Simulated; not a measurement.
This Cu4Ru structure is the end of a relaxation. The cell was found from a proposed guess, not taken from experiment.

The calculation used an electronic-structure code, DFT PBE, scalar-relativistic, plane waves, PAW. Cutoff 420 eV, Γ-centred mesh, Gaussian smearing, no spin polarisation.

```cif
data_structure
_symmetry_space_group_name_H-M 'P 1'
_symmetry_Int_Tables_number 1
_cell_length_a 9.5075
_cell_length_b 9.5075
_cell_length_c 9.5075
_cell_angle_alpha 164.420
_cell_angle_beta 164.420
_cell_angle_gamma 22.102
_cell_volume 61.98
loop_
_atom_site_label
_atom_site_type_symbol
_atom_site_fract_x
_atom_site_fract_y
_atom_site_fract_z
_atom_site_occupancy
Cu1 Cu 0.79799 0.79799 0.00000 1
Cu2 Cu 0.39519 0.39519 0.00000 1
Cu3 Cu 0.20201 0.20201 0.00000 1
Cu4 Cu 0.60481 0.60481 0.00000 1
Ru1 Ru 0.00000 0.00000 0.00000 1
```

The zero of energy is the elements' standard structures at the same level; no fitted shifts are applied.

Question: What space group does it have?

Answer: I4/mmm (No. 139), with Cu and Ru ordered on fcc sites. Conventional cell: a = 2.577 Å, c = 18.662 Å. Cu on its first site is surrounded by 12 Cu at 2.56–2.58 Å; Cu on its second site is surrounded by 8 Cu at 2.57–2.58 Å and 4 Ru at 2.67 Å; around Ru lie 4 Ru at 2.58 Å and 8 Cu at 2.67 Å.

Question: What is its formation energy per atom?

Answer: +0.14 eV/atom. A positive value: parting into the elements would lower its energy.

Question: Is it a metal?

Answer: Yes, bands cross the Fermi level on the 16×16×16 mesh.

The last run used a 16×16×16 mesh for its 5-atom cell and Gaussian smearing of 0.10 eV. A structure relaxed within its symmetry needn't be a true minimum. Another cell of the same search, in P-3m1, lies 80 meV/atom lower, so this cell isn't the stable form at this level.

Wall-clock times, where recorded: PBE single point (5 atoms), 81 s; PBE cell relaxation (3 runs, 5 to 15 atoms), 42 s to 5.8 min each. They ran on one thread of Arm Neoverse V2. Launch command: `dft run input.yaml --threads 1 --pin off --max-ram 2560MiB --backend cpu --events-out ev --progress --plain --runs-dir out`. The times give a sense of scale, and aren't a controlled comparison. The hosts were shared, so the times are rough. The program was a development build.
